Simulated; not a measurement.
Structures of AsO₃: which is lowest?

Plane-wave DFT with scalar-relativistic PAW potentials, cutoff 420 eV, Γ-centred meshes chosen by cell and gap, Gaussian smearing with energies taken to zero width. Every cell was relaxed (cell and atoms) in a run of its own, within the symmetry of its start. Functional: PBE.

Relaxed structures (starts from databases or built by putting these elements on another compound's sites):
A. P6/mmm, 4 atoms in the computed cell, a = 3.653 Å, c = 3.548 Å; sites (symmetry × multiplicity) As 6/mmm × 1, O -6m2 × 2 + 6/mmm × 1; start: built
B. Cm, 4 atoms in the computed cell, a = 10.080 Å, b = 3.635 Å, c = 3.000 Å, β = 92.3°; sites (symmetry × multiplicity) As m × 2, O m × 2 + m × 2 + m × 2; start: built

Task: Rank them by energy. Could pressure change the order?

Result:
```tsv
structure	group	E − E(lowest) (meV/atom)	V (Å³/atom)	gap on mesh (eV)
B	Cm	0.0	13.73	0.00
A	P6/mmm	468	10.25	0.00
```

B is lowest, 468 meV/atom under A. A is denser by 3.48 Å³/atom, so pressure favours it: ΔE/ΔV, with ΔE in eV and 1 eV/Å³ = 160.2 GPa, gives about 22 GPa for equal enthalpy if both cells were rigid; at such pressures compression changes ΔV much, so this is a scale only. Without a dispersion term the weakly bound lowest cell is too large, so ΔV and this pressure are artefacts in part: a slight pressure closes the gap between layers first. Other structures may lie lower than all of these, and vibrations aren't counted.

The cell has an odd number of electrons and was run without spin polarisation, which forces a half-filled band: energy, forces and stress belong to that artificial state.

Time and hardware: of two timed runs behind this (PBE cell relaxation; inputs of 4 atoms), the shorter needed 26 s of wall time and the longer 5.3 min, on one thread of Intel Xeon 6975P-C (Granite Rapids). Launch command: `dft run input.yaml --threads 1 --pin off --max-ram 2560MiB --backend cpu --events-out ev --progress --plain --runs-dir out`. The hosts were shared, and the program was a development build.
